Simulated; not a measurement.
# ScAlN2: the band gap up the ladder of functionals

The task here is to estimate one member of a computed series from the others.

The runs shown are made with an electronic-structure code. PAW datasets, plane waves. The cell comes from a prototype generator: it can be a known phase or a hypothetical one. Spin polarisation is off.

### The system as given

The cell was relaxed beforehand with r2SCAN.

Space group Pmc2_1 (No. 26), orthorhombic; conventional cell a = 3.323 Å, b = 5.904 Å, c = 4.951 Å, 12.14 Å³ an atom. Around Al lie 4 N at 1.87–1.95 Å; around Sc lie 4 N at 2.05–2.16 Å; around N lie 2 Al at 1.87–1.88 Å and 2 Sc at 2.05 Å; around N lie 2 Al at 1.95 Å and 2 Sc at 2.14–2.16 Å.

As a file:

```cif
data_structure
_symmetry_space_group_name_H-M 'Pmc2_1'
_symmetry_Int_Tables_number 26
_cell_length_a 3.3229
_cell_length_b 5.9040
_cell_length_c 4.9508
_cell_angle_alpha 90.000
_cell_angle_beta 90.000
_cell_angle_gamma 90.000
_cell_volume 97.13
loop_
_atom_site_label
_atom_site_type_symbol
_atom_site_symmetry_multiplicity
_atom_site_Wyckoff_symbol
_atom_site_fract_x
_atom_site_fract_y
_atom_site_fract_z
_atom_site_occupancy
Al1 Al 2 a 0.00000 0.34028 0.00713 1
Sc1 Sc 2 b 0.50000 0.82454 0.02577 1
N1 N 2 a 0.00000 0.35933 0.62716 1
N2 N 2 b 0.50000 0.81685 0.58994 1
```

The first run:

input.yaml

```yaml
crystal:
  lattice:
    - [3.3229415256, 0.0, 0.0]
    - [0.0, 5.9039735859, 0.0]
    - [0.0, 0.0, 4.9508379602]
  atoms:
    - { symbol: Al, position: [0.0, 0.3402759973, 0.0071260723] }
    - { symbol: Sc, position: [0.5, 0.8245391722, 0.0257703543] }
    - { symbol: Sc, position: [0.5, 0.1754608278, 0.5257703543] }
    - { symbol: Al, position: [0.0, 0.6597240027, 0.5071260723] }
    - { symbol: "N", position: [0.0, 0.3593329288, 0.627164738] }
    - { symbol: "N", position: [0.5, 0.8168543523, 0.5899388352] }
    - { symbol: "N", position: [0.5, 0.1831456477, 0.0899388352] }
    - { symbol: "N", position: [0.0, 0.6406670712, 0.127164738] }
kpoints:
  mp_grid: { grid: [8, 4, 6] }
  band_path:
    path:
      - [[0.0, 0.0, 0.0], [0.5, 0.0, 0.0], [0.5, 0.5, 0.0], [0.0, 0.5, 0.0], [0.0, 0.0, 0.0], [0.0, 0.0, 0.5], [0.5, 0.0, 0.5], [0.5, 0.5, 0.5], [0.0, 0.5, 0.5], [0.0, 0.0, 0.5]]
      - [[0.5, 0.0, 0.0], [0.5, 0.0, 0.5]]
      - [[0.0, 0.5, 0.0], [0.0, 0.5, 0.5]]
      - [[0.5, 0.5, 0.0], [0.5, 0.5, 0.5]]
    npoints: 10
hamiltonian:
  xc: pbe
scf:
  occupations: { method: fermi_dirac, width: 0.02 }
  n_extra_bands: 6
output:
  forces: true
  stress: true
  eigenvalues: true
```

Command:

```
$ dft run input.yaml --threads 4 --pin off --max-ram 6451MiB --backend cpu --events-out ev --progress --plain --runs-dir out
```

Steps of the session up to this table: Band structure with PBE; r2SCAN; HSE06 at the same geometry; PBE0.

One table of the session follows, with a row left open; its other results are not shown here.

```
 level  gap (eV)
   PBE      2.97
r2SCAN      3.42
 HSE06         ?
  PBE0      4.95
```

Estimate the missing values for HSE06.

The run gave: gap (eV): 4.23. In the column «gap (eV)» it lies between r2SCAN (3.42) and PBE0 (4.95).

Meshes: PBE 8×4×6, r2SCAN 8×4×6, HSE06 4×4×4, PBE0 4×4×4

In words: The gap runs from 2.97 eV (PBE) to 4.95 eV (PBE0). PBE reaches 70 % of the HSE06 value, and r2SCAN 81 %. PBE0 lies 0.72 eV above HSE06, which differs from it by screening the long-range exchange. The levels disagree on whether the gap is direct.

Limits of these values: Warnings in the runs' records: stress exchange threshold loose, stress scf threshold loose.

Wall times with 8 atoms in the input: PBE band structure, 6.3 s; r2SCAN single point, 8.9 s; PBE0 single point, 75 s; HSE06 single point, 81 s. They ran on 4 threads of Intel Xeon Platinum 8488C (Sapphire Rapids). The times give a sense of scale, and aren't a controlled comparison. The hosts were shared, and the program was a development build.
